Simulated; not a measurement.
The cell below belongs to a search over invented structures; it isn't taken from experiment.

Input and command of a plane-wave DFT calculation:

```yaml
crystal:
  lattice:
    - [0.0, 3.2143309528, 3.2143309528]
    - [3.2143309528, 0.0, 3.2143309528]
    - [3.2143309528, 3.2143309528, 0.0]
  atoms:
    - { symbol: Sc, position: [0.0, 0.0, 0.0], spin: 0.39 }
    - { symbol: Al, position: [0.75, 0.75, 0.75], spin: 0.17 }
basis:
  ecutwfc: 420
kpoints:
  mp_grid: { grid: [16, 16, 16] }
hamiltonian:
  xc: pbe
scf:
  occupations: { method: gaussian, width: 0.1 }
output:
  forces: true
  stress: true
  eigenvalues: true
  populations: true
magnetization:
  spin_polarized: true
relax:
  adjacent_minimum: "off"
  f_tol: 0.01
  max_steps: 80
  cell: { stress_tol: 0.05 }
```

```bash
dft run input.yaml --threads 1 --pin off --max-ram 2560MiB --backend cpu --events-out ev --progress --plain --runs-dir out
```

Processor: Intel(R) Xeon(R) Platinum 8259CL CPU @ 2.50GHz (Skylake/Cascade Lake), 1 thread, on a host shared with other jobs.

Problem. Estimate time, memory and problem size.

Solution. About 2.4 min, peak memory 0.65 GiB. It solves 12 bands at 145 k points (after reduction by symmetry) with about 1363 plane waves (on the last cell), in 23 SCF iterations over 3 ionic steps.
